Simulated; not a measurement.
**Structures of Mo3H2: which is lowest?**

Plane-wave DFT with scalar-relativistic PAW potentials, cutoff 420 eV, Γ-centred meshes chosen by cell and gap, Gaussian smearing with energies taken to zero width. Every cell was relaxed (cell and atoms) in a run of its own, within the symmetry of its start. Functional: PBE.

Relaxed structures (starts from databases or built by putting these elements on another compound's sites):
A. Pn-3m, 10 atoms in the computed cell, a = 5.003 Å; sites (symmetry × multiplicity) H .-3m × 4, Mo -42.m × 6; start: built
B. P-3m1, 5 atoms in the computed cell, a = 4.317 Å, c = 3.428 Å; sites (symmetry × multiplicity) H 3m. × 2, Mo -3m. × 1 + 3m. × 2; start: built

Q: Rank them by energy. Could pressure change the order?

A:
| structure | group | E − E(lowest) (meV/atom) | V (Å³/atom) | gap on mesh (eV) |
| --- | --- | --- | --- | --- |
| B | P-3m1 | 0.0 | 11.06 | 0.00 |
| A | Pn-3m | 269 | 12.52 | 0.00 |

B is lowest, 269 meV/atom under A. The lowest is also the densest of these, so pressure wouldn't bring one of the others in at first order. Other structures may lie lower than all of these, and vibrations aren't counted.

Cost: of two timed runs behind this (PBE cell relaxation; inputs of 5 to 10 atoms), the shorter needed 64 s of wall time and the longer 80 s, on one thread of Arm Neoverse V2. The hosts were shared, so the times are rough. The program was a development build.
